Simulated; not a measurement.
## H₂S: settings compared

Launch command:

```bash
dft run input.yaml --threads 1 --pin off --max-ram 2560MiB --backend cpu --events-out ev --progress --plain --runs-dir out
```

Input:

```yaml
crystal:
  lattice:
    - [0.0, 2.870816, 2.870816]
    - [2.870816, 0.0, 2.870816]
    - [2.870816, 2.870816, 0.0]
  atoms:
    - { symbol: H, position: [0.25, 0.25, 0.25] }
    - { symbol: H, position: [0.75, 0.75, 0.75] }
    - { symbol: S, position: [0.0, 0.0, 0.0] }
  symmetry: { tolerance: 0.0003 }
kpoints:
  mp_grid: { grid: [5, 5, 5], shift: [0, 0, 0] }
magnetization:
  spin_polarized: false
scf:
  occupations: { method: fermi_dirac }
hamiltonian:
  pseudopotentials: { kind: paw }
  xc: pbe
basis:
  ecutwfc: 420
output:
  forces: true
  stress: true
  eigenvalues: true
relax:
  max_steps: 40
  cell: {}
```

Origin of the cell: a known structure type with other elements, at an estimated volume, so it need not be a known compound.

The smearing width isn't typed, so it takes its default of 0.1 eV.

Output of this run (shortened):

```
Pseudopotentials: kind: paw
Pseudopotential: H, paw, valence charge 1, recommended cutoff 420 eV (normal), H.paw
Pseudopotential: S, paw, valence charge 6, recommended cutoff 420 eV (normal), S.paw
Functional definition: PBE
  exchange = pbe_x(kappa = kappa, mu = beta*pi^2/3)
  correlation = pbe_c(beta = beta)
Crystal: 3 atoms, lattice volume = 47.320 Å³
Basis set: ecut = 420 eV, 941 PW (Γ), exchange–correlation on 60×60×60 points (8 copies of the dense FFT grid, shifted against one another)
Bands: 8, of which v1, the nominal top of the filled ones, is band 4 counted from 1 (3 counted from 0)
Symmetry: 48 space group operations
Space group: Fm-3m (ITA 225), of the structure as read, at distance tolerance 1.1e-3 Å
k-points: 10 of 125
[… 4 lines left out …]
Initial density: superposition of atomic densities (neutral atoms: chi_scale 0, normalization atom), corrected by the library's trained network
Functional: x = pbe(κ = 0.804, μ = 0.219515), c = pbe(β = 0.066725)
SCF iter   1: F=—  HF=-929.375411 eV  Δρ=1.44e-3  dr2=9.54e-4
SCF iter   2: F=—  HF=-929.377439 eV  Δρ=5.64e-4  dr2=2.41e-4
SCF iter   3: F=—  HF=-929.377414 eV  Δρ=7.03e-5  dr2=1.44e-6
SCF iter   4: F=—  HF=-929.377427 eV  Δρ=1.65e-5  dr2=1.08e-7
SCF iter   5: F=-929.377427 eV  HF=-929.377427 eV  Δρ=1.58e-6  dr2=6.53e-10
SCF iter   6: F=-929.377427 eV  HF=-929.377427 eV  Δρ=3.60e-7  dr2=8.72e-11
relax step   1: F+E_penalty+E_count = -929.377427 eV  Δ(F+E_penalty+E_count) = +0.000e0 eV  max|allowed force component| = 2.470e-19 eV/Å  Δτ_max = 0.0000 Å  P = -15.101 GPa  Ω = 47.320 Å³  ( […]
relax step   2: F+E_penalty+E_count = -930.018750 eV  Δ(F+E_penalty+E_count) = -6.413e-1 eV  max|allowed force component| = 1.114e-18 eV/Å  Δτ_max = 0.0000 Å  P = -15.818 GPa  Ω = 40.731 Å³ […]
relax step   3: F+E_penalty+E_count = -930.600822 eV  Δ(F+E_penalty+E_count) = -5.821e-1 eV  max|allowed force component| = 1.156e-18 eV/Å  Δτ_max = 0.0000 Å  P = -14.966 GPa  Ω = 34.785 Å³ […]
relax step   4: F+E_penalty+E_count = -931.042718 eV  Δ(F+E_penalty+E_count) = -4.419e-1 eV  max|allowed force component| = 1.253e-18 eV/Å  Δτ_max = 0.0000 Å  P = -10.589 GPa  Ω = 29.447 Å³ […]
relax step   5: F+E_penalty+E_count = -931.230780 eV  Δ(F+E_penalty+E_count) = -1.881e-1 eV  max|allowed force component| = 1.060e-18 eV/Å  Δτ_max = 0.0000 Å  P = -0.017 GPa  Ω = 24.570 Å³  e […]
relax step   6: F+E_penalty+E_count = -931.227014 eV  Δ(F+E_penalty+E_count) = +3.766e-3 eV  max|allowed force component| = 2.102e-18 eV/Å  Δτ_max = 0.0000 Å  P = -0.090 GPa  Ω = 24.570 Å³  stress off target by 8.97e-2 GPa […]
relax step   7: F+E_penalty+E_count = -931.227044 eV  Δ(F+E_penalty+E_count) = -2.941e-5 eV  max|allowed force component| = 3.084e-18 eV/Å  Δτ_max = 0.0000 Å  P = +0.007 GPa  Ω = 24.542 Å³  e […]
relax step   8: F+E_penalty+E_count = -931.227044 eV  Δ(F+E_penalty+E_count) = +2.274e-13 eV  max|allowed force component| = 3.951e-18 eV/Å  Δτ_max = 0.0000 Å  P = +0.007 GPa  Ω = 24.542 Å³  stress off target by 6.62e-3 GPa […]
SCF 8 converged in 7 iterations: F = -931.227044 eV  dr2 = 6.91e-13
basis re-selected at this cell: Δ(F+E_penalty+E_count) = +2.274e-13 eV, ΔP = -0.000 GPa vs the last step (what re-selecting the basis moved, of the pressure what is left beyond the Pulay corr […]
SCF converged after 7 iterations
Free energy (F): -931.227044 eV
Harris-Foulkes:  -931.227044 eV  (|F-HF|=2.27e-13)
Internal energy: -931.189300 eV  (E = F + TS)
E sigma→0 (E₀):  -931.208172 eV
Entropy (-TS):   -0.037744 eV (-12.581 meV/atom)
Fermi energy:    5.904362 eV
--- Per-component energies (eV) ---
  E_band       = -1.336335
  E_kinetic    = 129.627328
  E_local      = -97.067399  (includes V_loc(G=0)·N_el)
  E_nonlocal   = 31.309556
  E_hartree    = 24.689093
  E_xc         = -113.521361
  E_vxc        = -108.847009  (∫ρ·V_xc dr)
  E_paw        = -600.862900  (= ΣΔE_a)
  E_vpaw       = -5.735389  (= ΣTr[D̂ρ^β])
  E_aug_tail   = -0.001614  (compensation charges beyond the density's cutoff)
  E_ewald      = -305.362003
  E_smearing   = -0.037744  (= −TS)
  Σ components = -931.227044   (vs F -931.227044, Δ=0.00e0)
--- Forces (eV/Å), atoms counted from 1 ---
  atom   1  H     -0.000000    -0.000000    -0.000000
  atom   2  H      0.000000    -0.000000     0.000000
  atom   3  S      0.000000     0.000000    -0.000000
  max |Σ_I F_I| component: 2.89e-18 eV/Å
--- Stress (GPa, compression-positive) ---
        0.006624      -0.000000      -0.000000
       -0.000000       0.006624      -0.000000
       -0.000000      -0.000000       0.006624
  P = ⅓ Tr σ = 0.0066 GPa (0.066 kbar)
--- Relaxed structure (6 steps of the walk, 6 accepted, 2 SCFs on fresh bases) ---
  F+E_penalty+E_count = -931.227044 eV   max|allowed force component| = 3.951e-18 eV/Å   (the final SCF, on the basis selected at the relaxed cell)
  cell:  # Å, volume = 24.5417 Å³
    - [0.0, 2.306525, 2.306525]
    - [2.306525, 0.0, 2.306525]
    - [2.306525, 2.306525, 0.0]
  atoms:
    - { symbol: H, position: [0.25, 0.25, 0.25] }
    - { symbol: H, position: [0.75, 0.75, 0.75] }
    - { symbol: S, position: [0.0, 0.0, 0.0] }
```

The same input was run again with these changes:

1. `scf.occupations.method` fermi_dirac → gaussian; `scf.occupations.width` default → 0.2; `scf.eigensolver.kind` default → davidson; `basis.xc_grid` default → 4
2. `scf.convergence.dr2_threshold` default → 1.0e-06; `scf.mixing.algorithm` default → anderson; `scf.mixing.beta` default → 0.9
3. `basis.ecutwfc` 420 → "800 eV"; `accuracy` default → high; `scf.occupations.method` fermi_dirac → tetrahedron

```
 run        end  SCF iterations  volume (Å³/atom)  max force component (eV/Å)  moment (μB)  ΔE(σ→0) (meV/atom)
base  converged              49              8.18                       0.000            –                   0
   1  converged              54              8.18                       0.000            –                0.39
   2  converged              32              8.18                       0.000            –                0.00
   3  converged              46              8.31                       0.000            –                8.31
```

Energies are compared only where functional, datasets, charge and starting cell are the same.

Caveats of the base run: the k mesh is coarse if the cell is a metal; the relaxation held the start's symmetry, so the end may be a saddle point.

Run 1: wide smearing.
Run 2: the SCF threshold is loose for forces.
Run 3: forces and stress under tetrahedra may miss the slope of the energy.

Time of the base run: 4.2 s of wall time on 1 CPU thread(s) of a shared host, from the program's own first density.
